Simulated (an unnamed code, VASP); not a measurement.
**CoO in VASP and in the unnamed code**

```
CELL_PARAMETERS angstrom
2.53530 0.00000 0.00000
0.00000 2.53530 0.00000
0.00000 0.00000 2.53530
ATOMIC_POSITIONS crystal
Co 0.00000 0.00000 0.00000
O 0.50000 0.50000 0.50000
```

Alike in both runs: functional r2SCAN; k mesh 10 × 10 × 10; occupations gaussian, width 0.02 eV; no spin polarisation; Hubbard terms Co d U = 3.32 eV.

The unnamed code relaxed the structure, and its values are those at the end. VASP's run is a single point on that final structure, the one shown.

|  | VASP | unnamed code |
| --- | --- | --- |
| version | VASP 6.6.1 | unnamed code |
| potentials or method | VASP PAW PBE potentials, release 64 (Co, O) | scalar-relativistic, plane waves, PAW |
| plane-wave cutoff (eV) | 520 | 500 |
| valence electrons in the cell | 15 | 23 |

```tsv
	VASP	unnamed code	unnamed code less VASP
gap on the k mesh at the Fermi level (eV)	none	none	-
pressure (GPa)	-3.9	0.0	+3.92
```

The programs project onto different local orbitals, so the same U acts differently. A gap of «none» marks a metal or a gap that the smearing closes. The two sets of potentials don't hold the same shells in valence. The unnamed code warned: «filled_band_counts_differ_across_k_points».

Caveats: the PAW data sets were made with another functional, which shifts forces and pressure a little (VASP); an odd number of electrons without spin polarisation forces a metal; a magnetic or distorted state may lie lower; the run has no spin polarisation; U without spin polarisation on a metal has little footing. Spin polarisation is off, so any magnetic state and its effect on volume and gap are missing.

Cost of the runs:

|  | VASP | unnamed code |
| --- | --- | --- |
| wall time | not given | 10 s |
| run on | 1 core | 1 thread |
| processor | AMD EPYC 9R45 (Zen 5) | AMD EPYC 9R45 (Zen 5) |
| launch command | `mpirun -np 1 vasp_std > vasp.out` | `dft run input.yaml --threads 1 --pin off --max-ram 2560MiB --backend cpu --events-out ev --progress --plain --runs-dir out` |

Each run was timed once on a host shared with other jobs, which can slow it. The unnamed code's time covers its whole relaxation, of 8 steps. The unnamed code was a development build. These times show the scale of the cost.
